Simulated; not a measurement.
A 12-atom cell of HfSiO₄ built on monoclinic HfO2 (relaxed group P2_1) at its r2SCAN geometry, run at 2 levels of theory. The cell comes from a prototype generator: it can be a known phase or a hypothetical one. Spin polarisation is off.

The HSE06 input:
```yaml
crystal:
  lattice:
    - [5.0321402187, 0.0, 0.0964760926]
    - [0.0, 4.7723069552, 0.0]
    - [-0.7667580942, 0.0, 4.9340114173]
  atoms:
    - { symbol: Hf, position: [0.288779097, 0.4817724937, 0.4730116782] }
    - { symbol: Hf, position: [0.711220903, 0.9817724937, 0.5269883218] }
    - { symbol: Si, position: [0.8006224161, 0.465866967, 0.0592444393] }
    - { symbol: Si, position: [0.1993775839, -0.034133033, 0.9407555607] }
    - { symbol: O, position: [0.4087608717, 0.8086279514, 0.7313880145] }
    - { symbol: O, position: [0.5912391283, 0.3086279514, 0.2686119855] }
    - { symbol: O, position: [0.6139615765, 0.3250031211, 0.7836831674] }
    - { symbol: O, position: [0.3860384235, 0.8250031211, 0.2163168326] }
    - { symbol: O, position: [0.0710886382, 0.248616775, 0.1220964153] }
    - { symbol: O, position: [0.9289113618, 0.748616775, 0.8779035847] }
    - { symbol: O, position: [0.9123077291, 0.6701126917, 0.3479761089] }
    - { symbol: O, position: [0.0876922709, 0.1701126917, 0.6520238911] }
kpoints:
  mp_grid: { grid: [4, 4, 4] }
  band_path:
    path:
      - [0.0, 0.0, 0.0]
      - [0.0, -0.5, 0.0]
      - [0.5, -0.5, 0.0]
      - [0.5, 0.0, 0.0]
      - [0.5, 0.0, -0.5]
      - [0.5, -0.5, -0.5]
      - [0.0, -0.5, -0.5]
      - [0.0, 0.0, -0.5]
    npoints: 1
hamiltonian:
  xc: hse06
scf:
  occupations: { method: fixed }
  n_extra_bands: 7
output:
  forces: true
  stress: true
  eigenvalues: true
```

Main results, then, where recorded, the levels near the gap in eV from the Fermi energy (columns number the bands from 0), one row a point of the path (Γ, Z, D, B, A, E, C₂, Y₂):
```
Crystal: 12 atoms, lattice volume = 118.843 Å³
Symmetry: 2 space group operations
Space group: P21 (ITA 4)
```
```
Basis set: ecut = 420 eV, 2341 PW (Γ)
k-points: 30 of 64 (time reversal used)
Exchange kernel: α = 0.2500, screened, ω = 0.2079 Å⁻¹, Wigner–Seitz truncation, v(0) = 1045.0270 eV·Å³, q-mesh 4×4×4
hybrid outer 1: dexx = +5.751e-2 eV, tail = 2.23e-3 eV
hybrid outer 2: dexx = +4.903e-6 eV, tail = 3.13e-7 eV, Δε = 7.47e-3 eV, ΔF = 4.93e-3 eV/Å
hybrid outer 3: dexx = +5.202e-9 eV, tail = 3.91e-9 eV, Δε = 1.62e-4 eV, ΔF = 1.16e-4 eV/Å
hybrid SCF converged: 3 outer / 16 inner (+3 warm-up)
Free energy (F): -37269.198929 eV
Fermi energy:    11.479603 eV
--- Forces (eV/Å), atoms counted from 1 ---
  atom   1  Hf    -0.08029      0.02568    -0.05928
  atom   2  Hf      0.08029      0.02568      0.05928
  atom   3  Si      0.02037    -0.01283      0.03853
  atom   4  Si    -0.02037    -0.01283    -0.03853
  atom   5  O     -0.01405      0.02596    -0.00187
  atom   6  O       0.01405      0.02596      0.00187
  atom   7  O       0.01845      0.02513      0.00571
  atom   8  O     -0.01845      0.02513    -0.00571
  atom   9  O     -0.00624      0.01038    -0.01402
  atom  10  O       0.00624      0.01038      0.01402
  atom  11  O     -0.00290    -0.07433    -0.09963
  atom  12  O       0.00290    -0.07433      0.09963
--- Stress (GPa, compression-positive) ---
       -0.271744       0.000000      -0.077491
        0.000000      -0.301410       0.000000
       -0.077493       0.000000      -1.260183
  P = ⅓ Tr σ = -0.6111 GPa (-6.111 kbar)
```
```tsv
band_51	band_52	band_53	band_54	band_55	band_56
-0.810	-0.233	-0.199	4.988	5.733	6.568
-1.177	-0.307	-0.307	5.133	5.133	6.934
-0.977	-0.397	-0.397	5.078	5.078	7.356
-1.035	-0.594	0.000	4.474	5.624	7.027
-1.713	-1.079	-0.952	5.163	6.136	6.894
-1.772	-0.848	-0.848	5.241	5.241	7.304
-1.638	-1.071	-1.071	5.531	5.531	7.292
-1.471	-0.628	-0.530	5.534	6.308	7.172
```

The HSE06 gap is direct at B: 4.47 eV.

PBE0. Against the first input these blocks differ (the band path and keys that only write files left aside):
```yaml
hamiltonian:
  xc: pbe0
```

```
Basis set: ecut = 420 eV, 2341 PW (Γ)
k-points: 30 of 64 (time reversal used)
Exchange kernel: α = 0.2500, full range, Wigner–Seitz truncation, v(0) = 13263.2172 eV·Å³, q-mesh 4×4×4
hybrid outer 1: dexx = +7.448e-2 eV, tail = 2.42e-3 eV
hybrid outer 2: dexx = +6.633e-6 eV, tail = 6.06e-7 eV, Δε = 1.12e-2 eV, ΔF = 7.15e-3 eV/Å
hybrid outer 3: dexx = +5.393e-9 eV, tail = 3.58e-9 eV, Δε = 1.43e-4 eV, ΔF = 8.36e-5 eV/Å
hybrid SCF converged: 3 outer / 15 inner (+3 warm-up)
Free energy (F): -37265.666915 eV
Fermi energy:    11.082995 eV
--- Forces (eV/Å), atoms counted from 1 ---
  atom   1  Hf    -0.08564      0.02227    -0.05693
  atom   2  Hf      0.08564      0.02227      0.05693
  atom   3  Si      0.01406    -0.01733      0.03049
  atom   4  Si    -0.01406    -0.01733    -0.03049
  atom   5  O     -0.01782      0.02907      0.00365
  atom   6  O       0.01782      0.02907    -0.00365
  atom   7  O       0.02104      0.02898      0.01312
  atom   8  O     -0.02104      0.02898    -0.01312
  atom   9  O     -0.00854      0.01078    -0.01591
  atom  10  O       0.00854      0.01078      0.01591
  atom  11  O     -0.00547    -0.07378    -0.10142
  atom  12  O       0.00547    -0.07378      0.10142
--- Stress (GPa, compression-positive) ---
       -0.252758       0.000000      -0.051906
        0.000000      -0.276408       0.000000
       -0.051908       0.000000      -1.250749
  P = ⅓ Tr σ = -0.5933 GPa (-5.933 kbar)
```
```tsv
band_51	band_52	band_53	band_54	band_55	band_56
-0.805	-0.233	-0.199	5.762	6.506	7.321
-1.180	-0.307	-0.307	5.904	5.904	7.711
-0.978	-0.398	-0.398	5.848	5.848	8.135
-1.037	-0.594	0.000	5.240	6.397	7.807
-1.717	-1.083	-0.957	5.939	6.916	7.672
-1.776	-0.850	-0.850	6.012	6.012	8.085
-1.641	-1.074	-1.074	6.306	6.306	8.072
-1.474	-0.627	-0.529	6.312	7.085	7.954
```

PBE0 gives a direct gap of 5.24 eV at B. The mean pressure at these positions is -0.6 GPa, compression counted positive. (The program warns that its thresholds are loose for a hybrid's stress.)

Totals of different functionals can't be compared.

The runs are scalar-relativistic, without spin-orbit coupling.

The meshes of the hybrids are coarse, so their gaps aren't converged to the digits shown.

Wall times with 12 atoms in the input: PBE band structure, 18 s; r2SCAN relaxation, 46 s; PBE relaxation, 60 s; HSE06 single point, 1.7 min; PBE0 single point, 1.9 min. They ran on one NVIDIA H100 GPU, with 2 threads of AMD EPYC 7R13 (Zen 3). The times give a sense of scale, and aren't a controlled comparison. The hosts were shared, so the times are rough. The program was a development build.
